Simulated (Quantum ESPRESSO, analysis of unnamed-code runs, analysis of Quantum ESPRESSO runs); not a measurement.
# Substitutional Se in Si: charge-transition level, PBE (Quantum ESPRESSO), part 4 of 6

How near does this set-up come to the measured charge-transition level? Subject: substitutional Se in Si. Set-up: PBE, GBRV 1.5 PBE, 32-site cell, PBE lattice, k: the zone centre alone then 2x2x2 shifted, smearing 0.5 eV, dielectric constants 11.7 and 11.7 (handbook). The model is a cell of 32 host atoms with 1 Si taken out and 1 Se put in. The level is the Fermi energy at which two charge states have equal formation energy, after a correction for the images of the charge.

Quantum ESPRESSO 7.5; PBE, GBRV 1.5 PBE, 32-site cell, PBE lattice, k: the zone centre alone then 2x2x2 shifted, smearing 0.5 eV, dielectric constants 11.7 and 11.7 (handbook).

So far: The structure; Relaxation, charge +2; Single point, charge +2; Relaxation, charge +1.

## (5) Single point, charge +1

This step: Quantum ESPRESSO plane-wave DFT, PBE, GBRV 1.5 PBE potentials; single point of a defect supercell.

pw.in reads:

```
&CONTROL
  calculation = 'scf'
  prefix = 'pwscf'
  outdir = './tmp'
  pseudo_dir = './pseudo'
  tprnfor = .true.
  disk_io = 'low'
/
&SYSTEM
  ibrav = 0
  nat = 32
  ntyp = 2
  ecutwfc = 45
  ecutrho = 360
  nbnd = 69
  occupations = 'smearing'
  smearing = 'gaussian'
  degauss = 0.03674932
  nspin = 2
  starting_magnetization(1) = 0.125
  starting_magnetization(2) = 0.0833
  tot_magnetization = 1
  tot_charge = 1
  nosym = .true.
/
&ELECTRONS
  conv_thr = 3d-08
  electron_maxstep = 100
  mixing_beta = 0.3
/
ATOMIC_SPECIES
Si    28.0850 si_pbe_v1.uspp.F.UPF
Se    78.9710 se_pbe_v1.uspp.F.UPF
CELL_PARAMETERS angstrom
  -5.4682344339    5.4682344339    5.4682344339
   5.4682344339   -5.4682344339    5.4682344339
   5.4682344339    5.4682344339   -5.4682344339
ATOMIC_POSITIONS crystal
Si    -0.0014572418   -0.0018306932    0.4986216014
Si    -0.0048529241    0.2455032872    0.2455413333
[... 1 atom line left out ...]
Si     0.0026789967    0.7489135958    0.7489210494
[... 2 atom lines left out ...]
Si     0.2488518663    0.4985784431    0.7525013424
[... 3 atom lines left out ...]
Se     0.4990294876    0.4985094970    0.4996959776
Si     0.4980191226    0.7524207120    0.2490849267
Si     0.7488307360    0.0028420501    0.7486514133
Si     0.7531883855    0.2492355991    0.4996420066
Si     0.7520501069    0.4985589757    0.2488049984
Si     0.7490041333    0.7490269283    0.0030326504
[... 6 atom lines left out ...]
Si     0.2243623149    0.4994424548    0.4990089183
[... 2 atom lines left out ...]
Si     0.4988468699    0.2228951631    0.4989209505
Si     0.4986071548    0.4988370484    0.2246434780
[... 4 atom lines left out ...]
Si     0.7740642588    0.7743309666    0.7741906347
K_POINTS automatic
2 2 2 1 1 1
```

pp_potential.in reads:

```
&INPUTPP
  prefix = 'pwscf'
  outdir = './tmp'
  filplot = 'potential.dat'
  plot_num = 11
/
&PLOT
  nfile = 1
  filepp(1) = 'potential.dat'
  iflag = 3
  output_format = 6
  fileout = 'potential.cube'
/
```

Command:

```console
OMP_NUM_THREADS=1 mpirun -n 4 pw.x -nk 2 -in pw.in > pw.out
OMP_NUM_THREADS=1 mpirun -n 4 pp.x -in pp_potential.in > pp_potential.out
```

Output:

```text
[banner, memory and clock lines left out]
          URL

     bravais-lattice index     =            0
     lattice parameter (alat)  =      17.8981  a.u.
     unit-cell volume          =    4413.6508 (a.u.)^3
     number of atoms/cell      =           32
     number of atomic types    =            2
     number of electrons       =       129.00 (up:  65.00, down:  64.00)
     number of Kohn-Sham states=           69
     kinetic-energy cutoff     =      45.0000  Ry
     charge density cutoff     =     360.0000  Ry
     scf convergence threshold =      3.0E-08
     mixing beta               =       0.3000
     number of iterations used =            8  plain     mixing
     Exchange-correlation= SLA  PW   PBE  PBE
                           (   1   4   3   4   0   0   0)

     celldm(1)=  17.898087  celldm(2)=   0.000000  celldm(3)=   0.000000
     celldm(4)=   0.000000  celldm(5)=   0.000000  celldm(6)=   0.000000

     crystal axes: (cart. coord. in units of alat)
               a(1) = (  -0.577350   0.577350   0.577350 )
               a(2) = (   0.577350  -0.577350   0.577350 )
               a(3) = (   0.577350   0.577350  -0.577350 )

     reciprocal axes: (cart. coord. in units 2 pi/alat)
               b(1) = ( -0.000000  0.866025  0.866025 )
               b(2) = (  0.866025 -0.000000  0.866025 )
               b(3) = (  0.866025  0.866025  0.000000 )

     PseudoPot. # 1 for Si read from file:
     si_pbe_v1.uspp.F.UPF
     Pseudo is Ultrasoft + core correction, Zval =  4.0
     Generated by new atomic code, or converted to UPF format
     Using radial grid of  899 points,  6 beta functions with:
                l(1) =   0
                l(2) =   0
                l(3) =   1
                l(4) =   1
                l(5) =   2
                l(6) =   2
     Q(r) pseudized with  8 coefficients,  rinner =    0.900   0.900   0.900
                                                       0.900   0.900

     PseudoPot. # 2 for Se read from file:
     se_pbe_v1.uspp.F.UPF
     Pseudo is Ultrasoft + core correction, Zval =  6.0
     Generated by new atomic code, or converted to UPF format
     Using radial grid of  877 points,  6 beta functions with:
                l(1) =   0
                l(2) =   0
                l(3) =   1
                l(4) =   1
                l(5) =   2
                l(6) =   2
     Q(r) pseudized with  8 coefficients,  rinner =    1.300   1.300   1.300
                                                       1.300   1.300

     atomic species   valence    mass     pseudopotential
     Si                4.00    28.08500     Si( 1.00)
     Se                6.00    78.97100     Se( 1.00)

     Starting magnetic structure
     atomic species   magnetization
     Si              0.125
     Se              0.083

     No symmetry found

   Cartesian axes

     site n.     atom                  positions (alat units)
         1        Si     tau(   1) = (   0.2876637   0.2880949  -0.2897776  )
         2        Si     tau(   2) = (   0.2863066  -0.0027799  -0.0028238  )
         3        Si     tau(   3) = (   0.2880805  -0.2892832   0.2872955  )
         4        Si     tau(   4) = (   0.8632285   0.0015510   0.0015424  )
         5        Si     tau(   5) = (  -0.0030133   0.2853677  -0.0026730  )
         6        Si     tau(   6) = (  -0.0025694  -0.0027044   0.2856090  )
         7        Si     tau(   7) = (   0.5786366   0.2902771  -0.0029278  )
         8        Si     tau(   8) = (   0.5793088  -0.0028265   0.2905800  )
         9        Si     tau(   9) = (  -0.2894671   0.2887385   0.2878250  )
        10        Si     tau(  10) = (   0.2905110   0.5788650  -0.0033875  )
        11        Se     tau(  11) = (   0.2881994   0.2887998   0.2874298  )
[...]
28        Si     tau(  28) = (   0.1433825  -0.1436137   0.7195238  )
        29        Si     tau(  29) = (  -0.1442690   0.7199556   0.1435366  )
        30        Si     tau(  30) = (  -0.1443506   0.4336135   0.4330009  )
        31        Si     tau(  31) = (  -0.1438194   0.1433151   0.7197980  )
        32        Si     tau(  32) = (   0.4471332   0.4468252   0.4469872  )

     number of k points=     4  Gaussian smearing, width (Ry)=  0.0367
                       cart. coord. in units 2pi/alat
        k(    1) = (   0.4330127   0.4330127   0.4330127), wk =   0.2500000
        k(    2) = (   0.0000000   0.0000000   0.4330127), wk =   0.2500000
        k(    3) = (   0.0000000   0.4330127   0.0000000), wk =   0.2500000
        k(    4) = (  -0.4330127   0.0000000   0.0000000), wk =   0.2500000

     Dense  grid:   509275 G-vectors     FFT dimensions: ( 120, 120, 120)

     Smooth grid:   180313 G-vectors     FFT dimensions: (  80,  80,  80)

     Generating pointlists ...
     new r_m :   0.1017 (alat units)  1.8202 (a.u.) for type    1
     new r_m :   0.1133 (alat units)  2.0285 (a.u.) for type    2

     Initial potential from superposition of free atoms

     starting charge     129.9791, renormalised to     129.0000
     Starting wfcs are  128 randomized atomic wfcs

     Self-consistent Calculation

     iteration #  1     ecut=    45.00 Ry     beta= 0.30
     Davidson diagonalization with overlap
     ethr =  1.00E-02,  avg # of iterations =  2.0

[...]
ethr =  1.10E-08,  avg # of iterations =  3.4

     total energy              =    -341.49619492 Ry
     estimated scf accuracy    <       0.00000083 Ry

     total magnetization       =     1.00 Bohr mag/cell
     absolute magnetization    =     1.01 Bohr mag/cell

     iteration # 11     ecut=    45.00 Ry     beta= 0.30
     Davidson diagonalization with overlap
     ethr =  6.47E-10,  avg # of iterations =  4.8

     total energy              =    -341.49619528 Ry
     estimated scf accuracy    <       0.00000028 Ry

     total magnetization       =     1.00 Bohr mag/cell
     absolute magnetization    =     1.01 Bohr mag/cell

     iteration # 12     ecut=    45.00 Ry     beta= 0.30
     Davidson diagonalization with overlap
     ethr =  2.16E-10,  avg # of iterations =  4.4

     total energy              =    -341.49619547 Ry
     estimated scf accuracy    <       0.00000005 Ry

     total magnetization       =     1.00 Bohr mag/cell
     absolute magnetization    =     1.01 Bohr mag/cell

     iteration # 13     ecut=    45.00 Ry     beta= 0.30
     Davidson diagonalization with overlap
     ethr =  4.16E-11,  avg # of iterations =  3.9

     Magnetic moment per site  (integrated on atomic sphere of radius R)
     atom   1 (R=0.102)  charge=  1.7540  magn=  0.0121
     atom   2 (R=0.102)  charge=  1.7801  magn=  0.0032
     atom   3 (R=0.102)  charge=  1.7535  magn=  0.0121
     atom   4 (R=0.102)  charge=  1.7800  magn=  0.0032
     atom   5 (R=0.102)  charge=  1.7806  magn=  0.0031
     atom   6 (R=0.102)  charge=  1.7811  magn=  0.0032
     atom   7 (R=0.102)  charge=  1.7801  magn=  0.0032
     atom   8 (R=0.102)  charge=  1.7807  magn=  0.0032
     atom   9 (R=0.102)  charge=  1.7533  magn=  0.0120
     atom  10 (R=0.102)  charge=  1.7800  magn=  0.0032
[...]
atom  28 (R=0.102)  charge=  1.7690  magn=  0.0064
     atom  29 (R=0.102)  charge=  1.7693  magn=  0.0065
     atom  30 (R=0.102)  charge=  1.7693  magn=  0.0064
     atom  31 (R=0.102)  charge=  1.7693  magn=  0.0064
     atom  32 (R=0.102)  charge=  1.7274  magn=  0.0356

     End of self-consistent calculation

 ------ SPIN UP ------------

          k = 0.4330 0.4330 0.4330 ( 22552 PWs)   bands (ev):

    -7.9724  -5.0493  -5.0483  -5.0468  -4.5774  -3.2820  -3.2811  -3.2791
    -3.1765  -3.1737  -3.1731  -3.1606  -3.1580  -3.0561  -3.0544  -3.0527
    -1.4727  -0.4122  -0.4092  -0.4075  -0.3362  -0.3341  -0.3328  -0.2867
    -0.2860  -0.2852  -0.2817  -0.2808   1.8322   1.8831   1.8860   1.8878
     2.1887   2.1903   2.1910   2.4831   2.4840   2.4852   2.5352   2.5548
     2.5569   2.5771   2.5777   2.5793   3.5323   3.5334   3.5346   3.7900
     3.7911   3.7929   3.8401   3.8419   3.8543   3.9279   3.9295   3.9306
     4.9796   4.9828   4.9836   5.2620   5.2629   5.2871   5.2888   5.2897
     6.3554   7.2190   7.2210   7.2240   7.6070

          k = 0.0000 0.0000 0.4330 ( 22446 PWs)   bands (ev):

    -7.9733  -5.4259  -4.6080  -4.6054  -4.4423  -4.1167  -3.7976  -3.7295
    -3.7258  -3.4704  -3.1459  -2.8229  -2.8208  -2.6866  -2.1122  -1.7144
[...]
6.4059   7.0466   7.5804   7.7823   7.8102

          k = 0.0000 0.4330 0.0000 ( 22446 PWs)   bands (ev):

[...]
6.4064   7.0470   7.5808   7.7814   7.8092

          k =-0.4330 0.0000 0.0000 ( 22446 PWs)   bands (ev):

[...]
6.4069   7.0472   7.5796   7.7798   7.8107

 ------ SPIN DOWN ----------

          k = 0.4330 0.4330 0.4330 ( 22552 PWs)   bands (ev):

[...]
6.4898   7.3113   7.3131   7.3155   7.6520

          k = 0.0000 0.0000 0.4330 ( 22446 PWs)   bands (ev):

[...]
6.5032   7.1399   7.6605   7.8292   7.8837

          k = 0.0000 0.4330 0.0000 ( 22446 PWs)   bands (ev):

[...]
6.5036   7.1401   7.6609   7.8269   7.8822

          k =-0.4330 0.0000 0.0000 ( 22446 PWs)   bands (ev):

[...]
-0.2514  -0.2401   0.2284   1.4503   1.6284   1.6323   1.7111   1.7131
     1.7695   1.7833   1.8838   2.4223   2.5486   2.5492   2.7549   3.1180
     3.1198   3.1221   3.3172   3.3658   3.4111   3.4122   3.4735   3.4916
     3.4928   3.5601   3.6385   3.6494   3.6503   4.3379   4.4367   4.4379
     4.5818   4.6698   4.7151   4.7560   4.7581   4.8406   5.1977   5.1988
     6.5041   7.1403   7.6598   7.8254   7.8842

     the spin up/dw Fermi energies are     6.7067    5.9624 ev

!    total energy              =    -341.49619552 Ry
     estimated scf accuracy    <          6.0E-09 Ry
     smearing contrib. (-TS)   =      -0.02254694 Ry
     internal energy E=F+TS    =    -341.47364858 Ry

     The total energy is F=E-TS. E is the sum of the following terms:
     one-electron contribution =      77.98982528 Ry
     hartree contribution      =      19.53005610 Ry
     xc contribution           =    -162.26766233 Ry
     ewald contribution        =    -276.72586763 Ry

     total magnetization       =     1.00 Bohr mag/cell
     absolute magnetization    =     1.01 Bohr mag/cell

     convergence has been achieved in  13 iterations

     Forces acting on atoms (cartesian axes, Ry/au):

     atom    1 type  1   force =     0.00042736    0.00003487    0.00021988
     atom    2 type  1   force =    -0.00506499    0.00064742    0.00040126
     atom    3 type  1   force =     0.00009838   -0.00010211    0.00063065
     atom    4 type  1   force =    -0.00459701   -0.00042604   -0.00078166
     atom    5 type  1   force =     0.00111836   -0.00418833    0.00039546
     atom    6 type  1   force =     0.00032758    0.00065328   -0.00430797
     atom    7 type  1   force =    -0.00030768    0.00440562    0.00067657
     atom    8 type  1   force =    -0.00081822    0.00082669    0.00392350
     atom    9 type  1   force =     0.00012426   -0.00014105    0.00004089
     atom   10 type  1   force =     0.00441095   -0.00093609    0.00093499
[...]
atom   28 type  1   force =     0.00450621   -0.01002246    0.00992659
     atom   29 type  1   force =    -0.00973239    0.00970903    0.00367816
     atom   30 type  1   force =    -0.00484120   -0.01025366   -0.00950045
     atom   31 type  1   force =    -0.01020307    0.00440712    0.00954605
     atom   32 type  1   force =    -0.01391473   -0.01344402   -0.01442467

     Total force =     0.071288     Total SCF correction =     0.000107
```

The run converged, but on settings that a careful run would not use, so its numbers are not the defect's.

[end of part 4 of 6]

[Logs are printed without paths, hosts, clocks, repeated set-up lines and the standing remarks that a program may print on its own settings, such as how far it seeks lower states.]

[Hosts, paths, dates, database ids (printed as entryN), source tags and the programs' standing remarks are cut or masked in the printed files.]

[For some hosts the program warned that the k-mesh of the response run may be too coarse for force constants and the static dielectric constant; such warnings are not shown here.]
